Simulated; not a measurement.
# Is this SiO2 structure stable?

The cell was reached from a generator's guess, though it ends in a space group that the Crystallography Open Database lists for this formula.

The calculation used an electronic-structure code, DFT PBE, scalar-relativistic, plane waves, PAW. The final run on the 9-atom cell used 420 eV, a Γ-centred 6×6×4 mesh, 0.02 eV smearing and no spin polarisation.

Space group P3_121 (No. 152). a = 5.023 Å, b = 5.023 Å, c = 5.511 Å, α = 90.00°, β = 90.00°, γ = 120.00°
```csv
atom,site,symmetry,x,y,z
Si,3b,.2.,0.0000,0.4770,0.1667
O,6c,1,0.8407,0.5856,0.3716
```

The zero of energy is the elements' standard structures at the same level (O₂ as a molecule); no fitted shifts are applied.

Q: These tests were run: energy against the elements; phonons on a 2×2×1 q mesh. What do they show?

A:

| test | result |
| --- | --- |
| energy against the elements | −2.776 eV/atom |
| phonons on a 2×2×1 q mesh | no imaginary mode on the mesh, but the interpolation dips to 41i cm⁻¹ between its points |

It fails none of these tests outright. Other phases of the system weren't compared here, so this isn't yet thermodynamic stability. Undecided within the accuracy: phonons on a 2×2×1 q mesh.

The run for the phonons used a 6×6×4 k mesh.

Wall times, where recorded: PBE single point (9 atoms), 5.7 s; PBE cell relaxation (9 atoms), 94 s; PBE phonon run, 25 min. They ran on one thread of Intel Xeon Platinum 8223CL (Skylake/Cascade Lake). The times give a sense of scale, and aren't a controlled comparison. The hosts were shared with other jobs. The program was a development build.
